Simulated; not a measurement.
# A sheet of HgTe under strain

A free-standing layer, 2 atoms in a cell of 4.694 × 4.694 Å at 120° (honeycomb type), 0.56 Å between its outer nuclei, built from a prototype, its stability not tested in these runs. The program: PBE+D3(BJ), PAW, 420 eV, 9×9×1 mesh. It is strained by x per cent equally along both axes, atoms relaxed; y is the tensile stress along x per length. The small cell can't ripple, as a free sheet would under compression.

| x (%) | y (N/m) |
| --- | --- |
| -4.0 | -1.84 |
| -2.0 | -0.89 |
| 0.0 | 0.00 |
| 2.0 | 0.67 |
| 4.0 | 1.33 |
| 7.0 | ? |

**Question.** Fit y = c1 x + c2 x² to the other rows, give the stiffness, and predict the missing row.

**Answer.** Least squares on the rows shown. y = 0.3950 x − 0.01662 x². The stiffness C11 + C12 is 100 c1 = 40 N/m, and the parabola would peak at x = 12 %, far outside the rows, so that is no strength. At x = 7.0 the fit asked for gives 1.95 N/m. The run gave 2.01 N/m, so the fit is 0.06 N/m too low, within twice the rms miss on the fitted rows (0.03 N/m). The form still works here, 38 % of the fitted range beyond its end.

Where the gap has closed, the smearing of 0.02 eV or less is narrow for a metal on this mesh. Spin–orbit coupling is left out, which can shift energies with elements as heavy as these.

Wall-clock times with 2 atoms in the input, where recorded: PBE+D3(BJ) relaxation (5 runs), 41 to 54 s each on one thread (processor not recorded); PBE+D3(BJ) cell relaxation, 2.6 min on one thread of Intel Xeon Platinum 8259CL (Skylake/Cascade Lake). Each time covers all that its run computed. Some hosts were shared with other jobs. The program was a development build.
